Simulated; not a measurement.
Two states of GdTe₂Pd₂

```
CELL_PARAMETERS angstrom
4.13264 0.00029 -0.00141
0.00029 4.13269 -0.00366
-0.00298 -0.00774 8.74018
ATOMIC_POSITIONS crystal
Pd 0.09436 0.03674 0.96666
Pd 0.47256 0.45488 0.96563
Gd 0.51869 0.97311 0.74644
Te 0.98617 0.46532 0.60869
Te 0.42298 0.00065 0.35335
```

Single point with PBE. Cutoff 420 eV, PAW datasets, 4×4×2 Γ-centred k mesh, fermi-dirac filling (width 0.1 eV).

State A: Gd3 up (collinear spin). State B: no moments (no spin polarisation).

Task: Which state is lower, and how do they differ?

Result: State A is lower by 1522.4 meV an atom at zero smearing; in free energy at this smearing B lies +1441.4 meV an atom from A.

```tsv
state	free energy (meV/atom)	largest moment in a small sphere (μB)	net moment (μB/cell)	gap on mesh (eV)	pressure (GPa)	largest force (eV/Å)
A	0.0	6.86	6.96	metal	-0.1	3.94
B	1441.4	0.00	0.00	metal	-0.9	3.79
```

Origin: a cell with a point defect, so it need not be a known compound. Caveats: the k mesh is coarse if the cell is a metal; atoms or cell far from equilibrium; f shells without a U or exact exchange are poorly placed; open f shell without moments.

Of two timed runs behind this (inputs of 5 atoms), the shorter took 59 s of wall time and the longer 80 s, on one thread (processor not recorded). The program was a development build.
